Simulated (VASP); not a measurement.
Set up this calculation in VASP 6.6.1, as the native input.

| Item | Value |
| --- | --- |
| Task | single point |
| Functional | PBE |
| Dispersion | D3(BJ) |
| Potentials or basis | VASP PAW PBE potentials, release 64 (W_sv, S, Se) |
| Cutoff | 520 eV |
| k mesh | 9 × 9 × 1 |
| Occupations | gaussian, width 0.05 eV |
| Spin | no spin polarisation |
| Dipole correction | yes |
| Further INCAR settings | ALGO = Fast; EDIFF = 1e-06; NBANDS = 20 |

The structure of WSeS lies in POSCAR:

```
WSeS
1.0
    3.2215141465      0.0000000000      0.0000000000
   -1.6107570732      2.7899130895      0.0000000000
    0.0000000000      0.0000000000     24.0220196160
W S Se
1 1 1
Direct
    0.0000000000      0.0000000000      0.2588654912
    0.3333333333      0.6666666667      0.3230789889
    0.3333333333      0.6666666667      0.1873281294
```

The cell was built by a generator and needn't be a form met in nature.

The cell isn't the ideal one: the lower layer alone in the bilayer's cell.

The input as run:

INCAR

```
SYSTEM = WSeS
  PREC = Accurate
  ENCUT = 520
  EDIFF = 1E-6
  ISMEAR = 0
  SIGMA = 0.05
  LREAL = .FALSE.
  LASPH = .TRUE.
  NELM = 100
  ALGO = Fast
  ISIF = 2
  LWAVE = .FALSE.
  LCHARG = .TRUE.
  LDIPOL = .TRUE.
  IDIPOL = 3
  DIPOL = 0.5 0.5 0.256
  GGA = PE
  IVDW = 12
  LELF = .TRUE.
  LVHAR = .TRUE.
  LVACPOTAV = .TRUE.
  NBANDS = 20
```

KPOINTS

```
regular mesh
0
G
  9 9 1
  0 0 0
```

Potentials or basis: VASP PAW PBE potentials, release 64 (W_sv, S, Se).

Run with:

```sh
$ cat potpaw_PBE.64/W_sv/POTCAR potpaw_PBE.64/S/POTCAR potpaw_PBE.64/Se/POTCAR > POTCAR
$ mpirun -np 1 vasp_std > vasp.out
```

It gave:

```yaml
Largest_force: 0.044 eV/Å
Band_gap_on_the_k_mesh: 1.81 eV, direct
Dispersion_energy_per_atom: -0.324 eV
Ionisation_potential_of_the_upper_face: 5.73 eV
```

Caveat: spin-orbit coupling is left out, which moves the levels of the heavy elements.

Run time: 55 s on 1 thread of AMD EPYC 9R45 96-Core Processor (Zen 5), on a shared host, peak memory 0.31 GiB.
